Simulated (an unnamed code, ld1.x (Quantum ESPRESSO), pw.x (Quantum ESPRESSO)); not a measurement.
**From atom to crystal: ultrasoft potential for Nd**

ld1.x (Quantum ESPRESSO) 7.5 input, shortened:

```
&input
   title='Nd', zed=60., rel=1, dft='PBE', iswitch=3,
   config='[Xe] 4f3 5d1 6s2 6p0'
 /
 &inputp
   pseudotype=3, tm=.true., lloc=-2, rcloc=3.00,
   nlcc=.false.,
   which_augfun='PSQ', rmatch_augfun_nc=.true.
 /
8
5S  1  0   2.00   0.00  1.85  2.10  0.0
6S  2  0   2.00   0.00  1.85  2.10  0.0
5P  2  1   6.00   0.00  2.60  3.25  0.0
6P  3  1   0.00   0.00  2.60  3.25  0.0
5D  3  2   1.00   0.00  2.45  3.40  0.0
5D  3  2   0.00   1.25  2.45  3.40  0.0
4F  4  3   3.00   0.00  1.55  1.65  0.0
4F  4  3   0.00   0.05  1.55  1.65  0.0
 &test
   configts(1)='4f3 5s2 5p6 5d1 6s2 6p0'
 /
```

Atomic tests: cutoffs needed: 45 Ry and 80 Ry (the cutoffs (Ry, on a coarse ladder) from which the occupation-weighted sum of valence levels, in a spherical-Bessel basis at the reference potential, stays within 10 and 1 mRy of its value at 400 Ry); ghost test: no extra level below or beside the all-electron valence levels (s, p, d, f tested) (spherical-Bessel basis up to 400 Ry, 20 bohr box); configuration tests: test run stopped at test 1 of 7 (negative rho).

Crystal test: sc Nd in pw.x 7.5, no spin, 12³ k-points, Fermi–Dirac smearing 0.01 Ry, cutoffs 100/800 Ry. The reference is all-electron LAPW (unnamed code) with the same functional, mesh and smearing; V0 and B0 come from Birch–Murnaghan fits to the pressures at five volumes. Errors are pseudo minus all-electron; Δ is the rms difference of the E(V) curves that follow from these fits, minima aligned, over ±6 % about the mean V0. Mesh and smearing are coarse, so the numbers serve the comparison and aren't converged zero-temperature values; the lattice is a test structure that the element need not adopt. Spin polarisation and strong correlation are left out, which matters for this element.

| V (Å³/atom) | P all-electron (GPa) | P pseudo (GPa) |
| --- | --- | --- |
| 17.527 | 5.68 | 40.53 |
| 17.989 | 2.18 | 32.28 |
| 18.450 | -0.62 | 25.30 |
| 18.911 | -2.81 | 19.52 |
| 19.372 | -4.52 | 14.77 |

All-electron: a0 = 2.637 Å (V0 = 18.34 Å³/atom), B0 = 104.2 GPa.

Pseudopotential: mean pressure error (GPa): +26.50. The pressure does not cross zero within the volumes sampled, so no fit is given. The largest radius (3.40 bohr) exceeds half the bond length (2.50 bohr), so the spheres overlap, which is one possible source of error among others. This is a poor potential for the solid. Atomic configuration tests: test run stopped at test 1 of 7 (negative rho).

Task: At the middle volume, how do free energy and pressure move when the wave cutoff is lowered (ecutrho held at 800 Ry)?

Result:

```json
{"cutoff (Ry)": "45", "shift of F (meV/atom)": "+185.1", "shift of P (GPa)": "-13.28"}
{"cutoff (Ry)": "60", "shift of F (meV/atom)": "+46.3", "shift of P (GPa)": "-0.49"}
{"cutoff (Ry)": "80", "shift of F (meV/atom)": "+2.4", "shift of P (GPa)": "-0.05"}
```

The run at the middle volume (84 k-points, 13 iterations) took about 57 s on one core of a shared host (Neoverse-V1, 32 threads, 247 GiB, load 14).
